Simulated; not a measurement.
# MnH4Br2O2 with different potentials

System: MnH₄Br₂O₂, a cell derived from the structure in space group 12 by a strain and random displacements, 9 atoms in the cell.

```
Mn H Br O
1.0
    -0.68992    0.00158    3.87872
     4.09492   -4.48778    0.03854
     4.01178    4.41281    0.02689
Mn H Br O
1 4 2 2
Direct
  0.81617 0.64827 0.12658
  0.66869 0.87517 0.73851
  0.95974 0.04167 0.90958
  0.67042 0.25996 0.35824
  0.96718 0.43011 0.52412
  0.23552 0.40181 0.88504
  0.39424 0.89614 0.37492
  0.80995 0.41092 0.38022
  0.81682 0.89118 0.89173
```

All runs use PBE; k-mesh 3×2×2 Γ-centred; Fermi–Dirac smearing of 0.15 eV; starting moments Mn1 5 μB. The program's pressures include its basis correction.

```json
{"run": "built-in PAW soft set 1, 420 eV", "pressure (GPa)": "-2.04", "Fz on H2 (eV/Å)": "0.694", "net moment (μB)": "5.00"}
{"run": "unnamed code hand-made PAW, 930 eV", "pressure (GPa)": "-2.08", "Fz on H2 (eV/Å)": "0.705", "net moment (μB)": "5.00"}
{"run": "built-in PAW hard set, 700 eV", "pressure (GPa)": "-2.10", "Fz on H2 (eV/Å)": "0.710", "net moment (μB)": "5.00"}
```

(1) What does the all-electron calculation give for these quantities?

## Answers

(1) All-electron LAPW: pressure -2.09 GPa, Fz on H2 0.707 eV/Å, net moment 5.00 μB. All forces:

```tsv
atom	Fx (eV/Å)	Fy (eV/Å)	Fz (eV/Å)	moment (μB)
Mn1	0.075	0.199	0.007	3.61
H2	0.706	0.635	0.707	0.00
H3	-0.592	0.531	-0.539	0.00
H4	0.639	-0.308	0.598	0.00
H5	-0.295	0.070	-0.282	0.00
Br6	0.324	0.035	0.081	0.03
Br7	-0.273	0.039	-0.042	0.03
O8	-0.398	-0.164	-0.346	0.02
O9	-0.186	-1.037	-0.184	0.02
```
Site moments are counted near each atom and needn't add up to the net moment.

The k-mesh is modest, so these values aren't fully converged in k. One magnetic order was tried; another may lie lower.
